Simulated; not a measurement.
Structure: a 12-atom cell of ZrGe3O8 built on monoclinic HfO2 (relaxed group P2), at its r2SCAN minimum. Space group P2 (No. 3), monoclinic; conventional cell a = 4.564 Å, b = 5.336 Å, c = 4.895 Å, β = 93.5°, 9.92 Å³ an atom. Zr is surrounded by 6 O at 2.02–2.22 Å; Ge is surrounded by 6 O at 1.82–1.99 Å; Ge is surrounded by 6 O at 1.89–1.97 Å; Ge is surrounded by 6 O at 1.82–2.01 Å; O is surrounded by 2 Ge at 1.82–1.91 Å and 1 Zr at 2.02 Å; O is surrounded by 2 Ge at 1.87–1.97 Å and 1 Zr at 2.05 Å; O is surrounded by 3 Ge at 1.93–2.01 Å; O is surrounded by 2 Ge at 1.82–1.89 Å and 1 Zr at 2.22 Å.

```xyz
12
Lattice="4.8768 0.1438 0.3967 0.1450 4.5615 0.0176 -0.4325 -0.0067 5.3188" Properties=species:S:1:pos:R:3 pbc="T T T"
Zr    0.9874    2.3120    3.8501
Ge    3.4395    4.6637    4.7802
Ge    3.5880    2.3864    2.0543
Ge    1.1457    0.0348    1.0033
O     1.8810    3.7377    4.9635
O     2.7170    1.2921    3.4378
O     2.7443    1.2264    0.7647
O     2.0028    3.4075    2.2022
O     0.2518    1.2208    2.0570
O     4.6286    3.5494    0.9209
O     4.2237    3.4770    3.5632
O    -0.0741    0.8838    4.8010
```

The questions ask for values computed with a PAW code on this geometry. Simulation only: non-magnetic, and no claim that this is the phase found in nature.

Given (6×6×6 mesh): With r2SCAN the valence top lies at k = (0.062, 0.198, 0) and the conduction bottom at Γ, 3.549 eV higher; the smallest vertical gap, at Γ, is 3.555 eV. Least and direct gap differ so little that the kind isn't settled.

**Question.** What does PBE+SOC give for the gap (6×6×6 mesh)?

**Answer.** PBE+SOC gives an indirect gap of 2.89 eV, from k = (0.062, 0.198, 0) to Γ; the least direct gap is 2.90 eV at Γ. Least and direct gap differ so little that the kind isn't settled. The gap differs by -0.66 eV from r2SCAN's.

**Question.** How does the gap change from r2SCAN to PBE0 (4×4×4)?

**Answer.** The PBE0 gap is indirect, 5.417 eV (k = (0.062, 0.198, 0) to Γ), below the direct gap of 5.419 eV at Γ. Least and direct gap differ so little that the kind isn't settled. The gap differs by +1.87 eV from r2SCAN's.

**Question.** What do these levels agree on?

**Answer.** Direct and least gap lie within 0.04 eV at some levels, so the kind of gap isn't settled.

Only the levels marked +SOC include spin-orbit coupling.

Where an edge lies off the special points, it is a point of the mesh or the k point where a search put PBE's edge or least direct gap, reused for the other functionals, whose own edges may lie a little apart.

Coordinates of k points refer to the reciprocal vectors of the primitive cell of the runs.

The meshes of the hybrids are coarse, so their gaps aren't converged to the digits shown.

PBE's own run along the path (2.90 eV) came before the search for the edges and missed one, so it isn't listed.

Timing: 7 timed runs behind this (inputs of 12 atoms) took 7.4 to 99 s of wall time each (median 28 s), on one NVIDIA H100 GPU, with 2 threads of AMD EPYC 7R13 (Zen 3). For example: PBE band structure, 7.4 s; r2SCAN single point, 14 s; r2SCAN relaxation, 28 s; PBE0 single point, 96 s; PBE relaxation, 99 s. This isn't a like-for-like benchmark. The hosts were shared, so the times are rough. The program was a development build.
